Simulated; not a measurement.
Method: DFT PBE, scalar-relativistic, plane waves, PAW. All cells share a 420 eV cutoff and Γ-centred k meshes spaced at most about 0.3 Å⁻¹ (about 0.25 or finer for metals, 2π included). No spin polarisation.

Temperature and zero-point effects are left out.

**Question.** Which of these relaxed structures of Bi2Pd3Br is the lowest in energy?
A.

```
CELL_PARAMETERS angstrom
5.92826 0.00000 0.00000
-2.96413 5.13402 0.00000
0.00000 0.00000 4.60911
ATOMIC_POSITIONS crystal
Bi 0.33333 0.66667 0.00000
Bi 0.66667 0.33333 0.00000
Pd 0.50000 0.00000 0.50000
Pd 0.00000 0.50000 0.50000
Pd 0.50000 0.50000 0.50000
Br 0.00000 0.00000 0.50000
```

B.

```
CELL_PARAMETERS angstrom
3.70622 0.00000 0.00000
-1.85311 3.20968 0.00000
0.00000 0.00000 11.33294
ATOMIC_POSITIONS crystal
Bi 0.33333 0.66667 0.67534
Bi 0.66667 0.33333 0.32466
Pd 0.00000 0.00000 0.50000
Pd 0.33333 0.66667 0.16862
Pd 0.66667 0.33333 0.83138
Br 0.00000 0.00000 0.00000
```

C.

```
CELL_PARAMETERS angstrom
3.08807 1.78290 4.31308
-3.08807 1.78290 4.31308
0.00000 -3.56580 4.31308
ATOMIC_POSITIONS crystal
Bi 0.60131 0.60131 0.60131
Bi 0.94944 0.94944 0.94944
Pd 0.92907 0.45771 0.92907
Pd 0.92907 0.92907 0.45771
Pd 0.45771 0.92907 0.92907
Br 0.25123 0.25123 0.25123
```

**Answer.** B. The next of these, A, lies 13 meV/atom higher. Forms: B P-3m1; A P6/mmm; C R3m. Counting Bi or Pd atoms around Br (for each partner element, those within 1.25 times its shortest distance or 1.15 times the sum of covalent radii, where it is the nearest in units of that sum or under 1.3): B has Br 6; A has Br 6; C has Br 3. All come from invented guesses. The lowest form computed isn't among them: it has space group Cm (No. 8), 23.5 Å³/atom and lies 65 meV/atom below the best shown.

The k mesh leaves some 4 meV/atom of noise in the energy of each metallic cell. Spin–orbit coupling, which can matter for Bi, is left out. A magnetic state wasn't ruled out in cells without spin, among them P-3m1, P6/mmm, R3m. Cells relaxed within their symmetry can be saddle points. Some structure types and database cells were kept out of the candidates from the start, so a known form may be missing.
